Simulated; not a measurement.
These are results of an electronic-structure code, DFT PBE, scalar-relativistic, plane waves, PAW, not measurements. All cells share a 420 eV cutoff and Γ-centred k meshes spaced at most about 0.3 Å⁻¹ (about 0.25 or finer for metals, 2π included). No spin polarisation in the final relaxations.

Temperature and zero-point effects are left out. All come from trial cells, and lower structures may exist.

Question: These unrelaxed guesses for Sb₃S₂ are each relaxed within their symmetry. Order them by the energy at which they end, lowest first.
A.

```
Sb S
1.0
     3.13294    1.80881    4.90639
    -3.13294    1.80881    4.90639
     0.00000   -3.61761    4.90639
Sb S
3 2
Direct
  0.29154 0.71916 0.29154
  0.29154 0.29154 0.71916
  0.71916 0.29154 0.29154
  0.29921 0.29921 0.29921
  0.96640 0.96640 0.96640
```

B.

```
Sb S
1.0
     5.25225    0.00000    0.00000
     0.00000    5.25225    0.00000
     0.00000    0.00000    5.17830
Sb S
3 2
Direct
  0.50000 0.00000 0.50000
  0.00000 0.50000 0.50000
  0.00000 0.00000 0.50000
  0.50000 0.50000 0.23287
  0.50000 0.50000 0.76713
```

C.

```
Sb S
1.0
     3.99727    0.00000    0.00000
     0.00000    3.99727    0.00000
     0.00000    0.00000    7.40722
Sb S
3 2
Direct
  0.00000 0.00000 0.00000
  0.50000 0.00000 0.63162
  0.00000 0.50000 0.36838
  0.50000 0.00000 0.25601
  0.00000 0.50000 0.74399
```

D.

```
Sb S
1.0
     3.35061    1.93448    5.89157
    -3.35061    1.93448    5.89157
     0.00000   -3.86895    5.89157
Sb S
6 4
Cartesian
  -2.3460 -0.1945 7.3645
  1.3414 -1.9345 7.3645
  1.0046 2.1289 7.3645
  -1.0046 -2.1289 10.3103
  -1.3414 1.9345 10.3103
  2.3460 0.1945 10.3103
  0.0000 0.0000 6.1880
  0.0000 0.0000 2.6493
  0.0000 0.0000 15.0254
  0.0000 0.0000 11.4867
```

Answer: D (ends in R-3m, 0 meV/atom), C (ends in P-4m2, 99 meV/atom), A (ends in R3m, 157 meV/atom), B (ends in P4/mmm, 0.31 eV/atom). Even the lowest end lies +0.10 eV/atom against the elements.

Weakly bound directions are ill-defined at this level, which has no dispersion term (R3m), and this can change margins and order among such cells. These runs have no spin–orbit coupling, which can matter for Sb. In R-3m, P-4m2, R3m, P4/mmm an odd number of electrons in the primitive cell allows no gap without spin; a larger cell or a magnetic state could open one. Cells relaxed within their symmetry can be saddle points. Some structure types and database cells were kept out of the candidates from the start, so a known form may be missing.

Run times: 4 of the runs behind this (PBE cell relaxation; inputs of 5 atoms) took 2.5 to 6.2 min of wall time each, on one thread of Arm Neoverse V2. Launch command: `dft run input.yaml --threads 1 --pin off --max-ram 2560MiB --backend cpu --events-out ev --progress --plain --runs-dir out`. The hosts were shared, so the times are rough. The program was a development build.
